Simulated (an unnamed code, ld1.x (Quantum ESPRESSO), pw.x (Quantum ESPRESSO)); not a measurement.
## From atom to crystal: RRKJ potential for platinum (Pt)

ld1.x (Quantum ESPRESSO) 7.5 input, shortened:

```
&input
   title='Pt', zed=78., rel=1, dft='PBE', iswitch=3,
   config='[Xe] 4f14 5d9 6s1 6p0'
 /
 &inputp
   pseudotype=2, tm=.false., rho0=0.01, lloc=0,
   nlcc=.true., new_core_ps=.true., rcore=1.05
 /
3
5P  2  1   6.00   0.00  1.85  1.85  0.0
5D  3  2   9.00   0.00  2.00  2.00  0.0
6S  1  0   1.00   0.00  2.00  2.00  0.0
 &test
   configts(1)='5p6 5d9 6s1 6p0'
 /
```

Atomic tests: cutoffs needed: 40 Ry and 40 Ry (the cutoffs (Ry, on a coarse ladder) from which the occupation-weighted sum of valence levels, in a spherical-Bessel basis at the reference potential, stays within 10 and 1 mRy of its value at 400 Ry); ghost test: no extra level below or beside the all-electron valence levels (p, d, s, f tested) (spherical-Bessel basis up to 400 Ry, 20 bohr box); largest excitation error: -446 meV (all-electron minus pseudo) for 5p6 5d6 6s0 6p0, out of 7 test configurations.

Crystal test: sc Pt in pw.x 7.5, no spin, 12³ k-points, Fermi–Dirac smearing 0.01 Ry, cutoffs 50/200 Ry. The reference is all-electron LAPW (unnamed code) with the same functional, mesh and smearing; V0 and B0 come from Birch–Murnaghan fits to the pressures at five volumes. Errors are pseudo minus all-electron; Δ is the rms difference of the E(V) curves that follow from these fits, minima aligned, over ±6 % about the mean V0. Mesh and smearing are coarse, so the numbers serve the comparison and aren't converged zero-temperature values; the lattice is a test structure that the element need not adopt.

All-electron: a0 = 2.626 Å (V0 = 18.11 Å³/atom), B0 = 184.3 GPa.

Question: How far does the potential miss the all-electron equation of state?

Answer: mean pressure error (GPa): +28.53. The pressure does not cross zero within the volumes sampled, so no fit is given. This is a poor potential for the solid.

```
V (Å³/atom)  P all-electron (GPa)  P pseudo (GPa)
     17.283                  9.80           43.34
     17.738                  4.08           34.83
     18.193                 -0.80           27.47
     18.648                 -4.96           21.09
     19.103                 -8.49           15.56
```

Question: At the middle volume, how do free energy and pressure move when the wave cutoff is lowered (ecutrho kept at four times it)?

Answer:

```tsv
cutoff (Ry)	shift of F (meV/atom)	shift of P (GPa)
22	+11753.5	-436.86
30	+931.6	-57.48
40	+5.0	-1.04
```

The run at the middle volume (84 k-points, 6 iterations) took about 8.3 s on one core of a shared host (Neoverse-V1, 32 threads, 247 GiB, load 12).
